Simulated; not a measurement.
Competing defect configurations in zincblende BP, charge 0

Calculated with an electronic-structure code (density functional theory, PAW, plane waves); no spin–orbit coupling unless a column names it. Supercell B30Mg2P32, charge 0, a = 9.040 Å, b = 9.040 Å, c = 9.040 Å, α = 90.00°, β = 90.00°, γ = 90.00°, the single k point (¼, ¼, ¼) without its symmetry partners. All starts hold the same atoms, so total energies compare directly. Each was relaxed with PBEsol in a fixed cell; other functionals are single points on PBEsol atoms.

Starts (places in fractions of the cell):
- start 1: Mg started on a B site and Mg started on a B site, 3.20 Å apart on the ideal sites at (0.500, 0.500, 0.500; 0.250, 0.250, 0.500)
- start 2: Mg started on a B site and Mg started on a B site, 7.83 Å apart on the ideal sites at (0.500, 0.500, 0.500; 0.000, 0.000, 0.000)
- start 3: Mg started on a B site and Mg started on a B site, 4.52 Å apart on the ideal sites at (0.500, 0.500, 0.500; 0.000, 0.500, 0.500)

Question: Which start is likely to end lowest, and by about how much?

Answer: PBEsol: start 1, by 0.34 eV over the next; r²SCAN: start 1, by 0.28 eV over the next.

```csv
start,PBEsol energy above the lowest (eV),r²SCAN energy above the lowest (eV),"moment (μB; PBEsol, r²SCAN)",nearest atoms at the end (Å)
start 1,0.00,0.00,0.0; 0.0,"P 2.29, P 2.33, P 2.33, P 2.33"
start 2,0.34,0.28,2.0; 2.0,"P 2.27, P 2.28, P 2.28, P 2.28"
start 3,0.64,0.60,0.0; 0.0,"P 2.26, P 2.27, P 2.28, P 2.28"
```

The functionals agree on the lowest. By r²SCAN the Boltzmann weight of the second against the lowest is about 0.04 at 1000 K, before site counts and vibrations. In start 3 the two lie half a cell apart, so each meets a partner on both sides. By r²SCAN, against the pair started farthest apart (start 2), the nearest (start 1) lies 0.28 eV lower; the far pair isn't yet free of its partner and images. The ends differ in spin, and semilocal functionals are unreliable for the order of spin states.

Nearest atoms count from the first placed atom, else from the first vacant site. Each end is a point of small forces, not tested as a minimum, and a lower structure may exist that no start reached.

Timing: 6 timed runs behind this (inputs of 64 atoms) took 4.3 to 10 s of wall time each (median 4.9 s), on one NVIDIA GB200 GPU, with 8 threads of Arm Neoverse V2. Among them: r2SCAN single point (3 runs), 4.3 to 5.8 s each; PBEsol relaxation (2 runs), 4.7 to 10 s each. Launch command: `dft run in.yaml --threads 8 --pin off --max-ram 118750MiB --runs-dir r --events-out ev --progress --plain --backend cuda --devices 0, --max-vram 170GiB`. Each time covers all that its run computed. The hosts were shared with other jobs. The program was a development build.
